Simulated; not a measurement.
## CmIrSi in the BaPtSb-type structure

Method: LDA, scalar-relativistic; collinear spin; PAW, 420 eV, 10×10×8 k-mesh, Gaussian smearing of 0.05 eV; PAW files: the program's generated set soft_2.

```yaml
crystal:
  lattice:
    - [4.12306, 0.00000, 0.00000]
    - [-2.06153, 3.57067, 0.00000]
    - [0.00000, 0.00000, 3.80654]
  atoms:
    - { symbol: Cm, position: [0.00000, 0.00000, 0.00000] }
    - { symbol: Ir, position: [0.66667, 0.33333, 0.50000] }
    - { symbol: Si, position: [0.33333, 0.66667, 0.50000] }
```

The cell came from substitution into a structure type; whether the compound takes it is for experiment to say.

Magnetic state: ferromagnetic, site spin moments Cm 6.51 μB.

Which orbitals carry the states at the Fermi level, and how many states are there?

Within 0.1 eV of it: Si 3p 28 %, Ir 5d 27 %, Cm 6d 21 % (shares among the projected shells). The density of states at the Fermi level is about 2.6 states/eV per cell, averaged over 0.3 eV.

Density of states (tetrahedra, averaged over 0.4 eV; states/eV per cell of 3 atoms; energy in eV from the Fermi level; projections on Löwdin-orthogonalised atomic orbitals, summed over sites):

```
    E  total  Cm 5f up  Cm 5f down  Ir 5d down  Ir 5d up  Si 3p  Cm 6d up  Cm 6d down
-6.05    0.1       0.0         0.0         0.0       0.0    0.0       0.0         0.0
-5.65    1.1       0.0         0.0         0.1       0.2    0.4       0.1         0.1
-5.25    2.2       0.0         0.0         0.3       0.3    0.7       0.2         0.2
-4.85    2.1       0.0         0.0         0.5       0.4    0.7       0.1         0.1
-4.45    1.9       0.1         0.0         0.4       0.5    0.5       0.1         0.1
-4.05    2.8       0.1         0.0         0.7       0.8    0.6       0.2         0.1
-3.65    3.6       0.2         0.0         1.0       1.1    0.6       0.2         0.2
-3.25    4.7       0.8         0.0         1.1       1.7    0.4       0.3         0.2
-2.85    5.0       1.0         0.1         1.9       1.1    0.2       0.2         0.2
-2.45    8.3       5.5         0.1         1.4       0.5    0.2       0.2         0.2
-2.05    8.9       6.7         0.0         0.7       0.6    0.3       0.2         0.2
-1.65    4.4       2.2         0.0         0.3       1.1    0.2       0.2         0.1
-1.25    1.9       0.2         0.1         0.5       0.3    0.2       0.1         0.2
-0.85    1.9       0.1         0.1         0.3       0.4    0.4       0.2         0.1
-0.45    2.0       0.1         0.2         0.3       0.4    0.5       0.2         0.2
-0.05    2.6       0.1         0.4         0.3       0.4    0.7       0.3         0.3
 0.35    2.8       0.1         0.6         0.2       0.3    0.6       0.5         0.4
 0.75    3.1       0.1         1.2         0.1       0.3    0.4       0.6         0.3
 1.15    8.2       0.0         7.0         0.2       0.1    0.1       0.4         0.2
 1.55    7.5       0.0         5.8         0.3       0.1    0.2       0.4         0.4
 1.95    2.6       0.0         1.1         0.2       0.1    0.2       0.4         0.5
 2.35    1.1       0.0         0.3         0.1       0.0    0.1       0.1         0.3
 2.75    0.7       0.0         0.2         0.1       0.0    0.1       0.0         0.3
 3.15    0.4       0.0         0.1         0.0       0.0    0.0       0.1         0.2
```

Without a U the 5f levels of Cm lie too near the Fermi level, so their share of the states there, and what hangs on it, is overstated. Scalar-relativistic only: spin–orbit splittings of the heavy atoms' levels are missing. Site moments are of spin, integrated over atomic spheres. Only parallel moments were tried, so the real magnetic order may be another.

Run time: the run behind this (3 atoms in its input, 3 SCF iterations) took 18 s (wall time) on 4 threads (processor not recorded). The program was a development build.
